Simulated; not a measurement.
Level of theory: DFT PBE, scalar-relativistic, plane waves, PAW. Settings: cutoff 420 eV, Γ-centred meshes spaced at most about 0.3 Å⁻¹, and about 0.25 Å⁻¹ or finer for metals (2π included), Gaussian smearing. No spin polarisation.

All energies are static (0 K, no zero-point motion).

Two forms of Sn5Ge2Se were relaxed alike.

A.

```xyz
8
Lattice="-2.9685 5.9863 2.9614 2.9685 -5.9863 2.9614 2.9685 5.9863 -2.9614" Properties=species:S:1:pos:R:3 pbc="T T T"
Sn    0.0000    5.9863    1.8298
Sn    2.9685   -2.9074    1.8330
Sn    2.9685    2.9074    1.8330
Sn    0.0000    0.0000    1.7857
Sn    0.0000    0.0000    4.7426
Ge    2.9685    2.9959   -1.1351
Ge    0.0000    2.9905    1.8262
Se    2.9685    0.0000    1.7928
```

B.

```xyz
16
Lattice="-4.1043 4.1043 5.9943 4.1043 -4.1043 5.9943 4.1043 4.1043 -5.9943" Properties=species:S:1:pos:R:3 pbc="T T T"
Sn    0.0000    0.0000    0.0000
Sn    0.0000    0.0000    5.9943
Sn    2.8941    1.2102    1.7818
Sn   -1.2102    2.8941    1.7818
Sn    5.3145   -1.2102    1.7818
Sn    5.3145    1.2102    4.2125
Sn    1.2102    2.8941    4.2125
Sn   -1.2102    5.3145    4.2125
Sn    2.8941   -1.2102    4.2125
Sn    1.2102    5.3145    1.7818
Ge    5.3294    1.2251    0.0000
Ge   -1.2251    2.8792    5.9943
Ge    2.8792    1.2251    5.9943
Ge    1.2251    2.8792    0.0000
Se    0.0000    0.0000    8.9914
Se    0.0000    0.0000    2.9971
```

**Question.** Which would you expect to be lower, and how large is the difference?

**Answer.** A is lower, by 20 meV/atom. A has space group Imm2 (No. 44), 26.3 Å³/atom and no gap on its mesh; B has space group I4/mcm (No. 140), 25.2 Å³/atom and no gap. Counting Ge or Se atoms around Sn (for each partner element, those within 1.25 times its shortest distance or 1.15 times the sum of covalent radii, where it is the nearest in units of that sum or under 1.3; the shortest distance is added where it exceeds 1.18 times the sum of covalent radii; a slash parts the counts of unlike sites), A has Sn 4/5/8 from 4.2 Å and B has Sn 5/6. The lower one is the more open, so pressure narrows the difference. Even the lower one lies +0.03 eV/atom against the reference forms of the elements (uncorrected), so neither is stable at this level. In A, Sn on a site of symmetry mm2 has 2 Se at 2.92–3.00 Å, 2 Sn at 2.97 Å and 2 Ge at 3.00 Å; Ge is surrounded by 6 Sn at 2.96–3.00 Å; Se has 6 Sn at 2.91–3.00 Å; 3 more sites not described. In B, around Sn on a site of symmetry 4/m lie 2 Se at 3.00 Å, 4 Ge at 3.13 Å and 8 Sn at 3.61 Å; around Ge lie 8 Sn at 2.96–3.13 Å and 1 Ge at 3.47 Å; Se has 2 Sn at 3.00 Å and 8 Sn at 3.36 Å; 1 more site not described. Origin: A, invented, then shaken at random and relaxed again; B, invented. The lowest form computed isn't among them: it has space group R-3m (No. 166), 26.4 Å³/atom and lies 20 meV/atom below the best shown.

The k mesh leaves some 4 meV/atom of noise in the energy of each metallic cell. The zero gap of I4/mcm may come from the functional, which often closes small gaps. Cells relaxed within their symmetry can be saddle points. Some types were kept out of the candidates beforehand, so the set may lack a known form.
